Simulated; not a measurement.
Input

```yaml
crystal:
  lattice:
    - [0.0, 1.9567730078, 1.9567730078]
    - [1.9567730078, 0.0, 1.9567730078]
    - [1.9567730078, 1.9567730078, 0.0]
  atoms:
    - { symbol: Pd, position: [0.0, 0.0, 0.0], spin: 0.491 }
hamiltonian:
  xc: r2scan
  pseudopotentials:
    kind: paw
    paw:
      Pd: "pseudopotentials/Pd.paw"
basis:
  ecutwfc: 500
  fft_grid_basis: typed
kpoints:
  mp_grid: { grid: [23, 23, 23], shift: [0, 0, 0] }
magnetization:
  spin_polarized: true
scf:
  occupations: { method: fermi_dirac, width: 0.05 }
```

and its output:

```
Engine: dft, x86_64-unknown-linux-gnu
Pseudopotentials: kind: paw
Pseudopotential: Pd, paw, valence charge 18, recommended cutoff 500 eV (meta_gga) 
Functional definition: r2SCAN
  parameter k0 = 0.174
  parameter k1 = 0.065
  parameter a1 = 4.9479
  exchange = r2scan_x(k0 = k0, k1 = k1, a1 = a1)
  correlation = r2scan_c
Crystal: 1 atoms, lattice volume = 14.985 Å³
Basis set: ecut = 500 eV, 339 PW (Γ), exchange–correlation on 96×96×96 points (64 copies of the dense FFT grid, shifted against one another)
Bands: 14, of which v1, the nominal top of the filled ones, is band 9 counted from 1 (8 counted from 0)
Symmetry: 48 space group operations
Space group: Fm-3m (ITA 225), of the structure as read, at distance tolerance 2.5e-5 Å
Magnetic group: BNS 225.116 (UNI 1618), of the structure as read, at distance tolerance 2.5e-5 Å
k-points: 364 of 12167
Non-local potential: Pd, projectors of the file, l = 0: 2, l = 1: 2, l = 2: 2, l = 3: 1
PAW form: soft (Blöchl's): semilocal exchange-correlation on the pseudo side does not see the compensation charge
PAW frozen core: Pd, regenerated for the run's functional (the file was generated under x = pbe(κ = 0.804, μ = 0.2195149727645171), c = pbe(β = 0.06672455060314922))
PAW one-centre angular grid: Pd, 590 points (default); XC on 160 Gauss nodes
Initial density: superposition of atomic densities (chi_scale 0.1, normalization cell)
Starting moments: Σ|m| = 0.491 μB on 1 of 1 site
Initial wavefunctions: pseudopotential atomic-orbital guess
Functional: x = r2scan, c = r2scan; τ floored in thin density (d = 2e-4 eV/Å³)
SCF iter   1: F=—  HF=-6986.339375 eV  |F-HF|=—  |Δ(HF+E_count)|=         —  Δρ=6.82e-2 (↑6.82e-2 ↓6.22e-2)  dr2=2.54e0  dr2_τ=1.20e-2  dr2_m=8.51e-3  M=0.396 μB ∫|m|=0.413 μB  β_m=0.30  ethr=3.10e-3  ⟨swp⟩=5.8  Hψ=56587  notcnv=0
SCF iter   2: F=—  HF=-6985.877412 eV  |F-HF|=—  |Δ(HF+E_count)|=   4.62e-1  Δρ=3.88e-2 (↑3.88e-2 ↓3.73e-2)  dr2=8.67e-1  dr2_τ=1.01e-2  dr2_m=4.60e-3  M=0.394 μB ∫|m|=0.418 μB  β_m=0.30  ethr=3.10e-3  ⟨swp⟩=2.7  Hψ=20835  notcnv=0  defer=396  κ⁻¹=1.0e0(r=1)
spin-set hold released at iteration 2 (site moments show no strong build): the magnetisation degrees of freedom join the quasi-Newton model from the next iteration; the mixer history was kept
SCF iter   3: F=—  HF=-6985.714845 eV  |F-HF|=—  |Δ(HF+E_count)|=   1.63e-1  Δρ=1.35e-2 (↑9.15e-3 ↓1.35e-2)  dr2=3.29e-2  dr2_τ=4.45e-3  dr2_m=2.37e-3  M=0.398 μB ∫|m|=0.425 μB  β_m=1.20  ethr=3.10e-3  ⟨swp⟩=2.1  Hψ=16701  notcnv=0  defer=397  κ⁻¹=1.4e-2(r=2)
SCF iter   4: F=—  HF=-6985.746657 eV  |F-HF|=—  |Δ(HF+E_count)|=   3.18e-2  Δρ=5.62e-3 (↑5.48e-3 ↓5.62e-3)  dr2=6.89e-3  dr2_τ=2.46e-4  dr2_m=4.18e-4  M=0.407 μB ∫|m|=0.448 μB  β_m=1.20  ethr=1.83e-4  ⟨swp⟩=2.4  Hψ=21011  notcnv=0  defer=434  κ⁻¹=3.2e-3(r=3)
SCF iter   5: F=—  HF=-6985.753228 eV  |F-HF|=—  |Δ(HF+E_count)|=   6.57e-3  Δρ=2.11e-3 (↑1.76e-3 ↓2.11e-3)  dr2=7.59e-4  dr2_τ=3.81e-5  dr2_m=4.22e-5  M=0.415 μB ∫|m|=0.461 μB  β_m=1.20  ethr=3.83e-5  ⟨swp⟩=2.8  Hψ=18641  notcnv=0  defer=434  κ⁻¹=1.8e-3(r=4)
SCF iter   6: F=—  HF=-6985.755366 eV  |F-HF|=—  |Δ(HF+E_count)|=   2.14e-3  Δρ=6.97e-4 (↑6.52e-4 ↓6.97e-4)  dr2=4.82e-5  dr2_τ=6.52e-6  dr2_m=1.51e-5  M=0.415 μB ∫|m|=0.462 μB  β_m=1.20  ethr=4.22e-6  ⟨swp⟩=2.4  Hψ=16346  notcnv=0  defer=434  κ⁻¹=5.2e-5(r=5)
SCF iter   7: F=—  HF=-6985.755846 eV  |F-HF|=—  |Δ(HF+E_count)|=   4.80e-4  Δρ=3.15e-4 (↑3.15e-4 ↓3.04e-4)  dr2=1.15e-5  dr2_τ=1.18e-6  dr2_m=5.31e-7  M=0.415 μB ∫|m|=0.460 μB  β_m=1.20  ethr=2.68e-7  ⟨swp⟩=2.0  Hψ=16433  notcnv=0  defer=434  κ⁻¹=4.0e-6(r=6)
SCF iter   8: F=—  HF=-6985.755917 eV  |F-HF|=—  |Δ(HF+E_count)|=   7.13e-5  Δρ=1.15e-4 (↑1.11e-4 ↓1.15e-4)  dr2=1.65e-6  dr2_τ=1.66e-7  dr2_m=2.75e-8  M=0.415 μB ∫|m|=0.461 μB  β_m=1.20  ethr=6.38e-8  ⟨swp⟩=2.0  Hψ=16445  notcnv=0  defer=434  κ⁻¹=1.4e-6(r=7)
SCF iter   9: F=—  HF=-6985.755924 eV  |F-HF|=—  |Δ(HF+E_count)|=   6.95e-6  Δρ=2.25e-5 (↑2.25e-5 ↓1.54e-5)  dr2=4.42e-8  dr2_τ=2.99e-9  dr2_m=6.69e-9  M=0.415 μB ∫|m|=0.461 μB  β_m=1.20  ethr=5.56e-10  ⟨swp⟩=1.0  Hψ=29539  notcnv=0  κ⁻¹=8.2e-8(r=8)
SCF iter  10: F=—  HF=-6985.755925 eV  |F-HF|=—  |Δ(HF+E_count)|=   4.79e-7  Δρ=1.17e-5 (↑1.17e-5 ↓1.08e-5)  dr2=1.70e-8  dr2_τ=1.15e-9  dr2_m=4.26e-10  M=0.415 μB ∫|m|=0.461 μB  β_m=1.20  ethr=2.46e-10  ⟨swp⟩=2.1  Hψ=19840  notcnv=0  κ⁻¹=1.3e-8(r=8)
SCF iter  11: F=-6985.755925 eV  HF=-6985.755925 eV  |F-HF|=3.18e-8  |Δ(HF+E_count)|=   3.18e-7  Δρ=4.06e-6 (↑3.59e-6 ↓4.06e-6)  dr2=2.32e-9  dr2_τ=1.91e-10  dr2_m=1.16e-10  M=0.415 μB ∫|m|=0.461 μB  ethr=9.44e-11  ⟨swp⟩=2.7  Hψ=22113  notcnv=0
SCF 1 converged in 11 iterations: F = -6985.755925 eV  dr2 = 2.32e-9
this state was not tested for a lower state beside it, because the mixer in use, unlike msr1, does not test its closes by its own steps (another_mixer; see scf.mixing.algorithm and scf.lower_state_search)
SCF converged after 11 iterations
Magnetization: 0.4148 μB (9.2074 up, 8.7926 down)
Absolute magnetization: 0.4611 μB (∫|ρ↑−ρ↓|, with the PAW one-centre terms)
Spin contamination: 0.0026 ħ² per cell (⟨S²⟩ above its minimum at these occupations)
Per-site moments (μB) at R_I (Å): [(0.4360917127926379, 1.141509157022996)]
Free energy (F): -6985.755925 eV
Harris-Foulkes:  -6985.755925 eV  (|F-HF|=3.18e-8)
Internal energy: -6985.744166 eV  (E = F + TS)
E sigma→0 (E₀):  -6985.750046 eV
Entropy (-TS):   -0.011759 eV (-11.759 meV/atom)
Fermi energy:    19.266445 eV
--- Per-component energies (eV) ---
  E_band       = -160.949358
  E_kinetic    = 515.153914
  E_local      = -1775.092230  (includes V_loc(G=0)·N_el)
  E_nonlocal   = 217.744589
  E_hartree    = 722.142894
  E_xc         = -160.225549
  E_vxc        = -232.348546  (∫ρ·V_xc dr)
  E_paw        = -3772.122697  (= ΣΔE_a)
  E_vpaw       = -347.769200  (= ΣTr[D̂ρ^β])
  E_aug_tail   = 0.000106  (compensation charges beyond the density's cutoff)
  E_vtau       = 17.074071  (kinetic-family band-sum trace: ∫τ·v_τ [+ j·A + Jᵃ·Aᵃ] dr)
  E_ewald      = -2732.893106
  E_core_change = -0.452087  (= ΣΔE_core)
  E_smearing   = -0.011759  (= −TS)
  E_closure    = 0.000000  (closes the sum)
  Σ components = -6985.755925   (vs F -6985.755925, Δ=0.00e0)
```

The run behind this needed 31 s (wall time) on one thread (processor not recorded). The program was a development build.
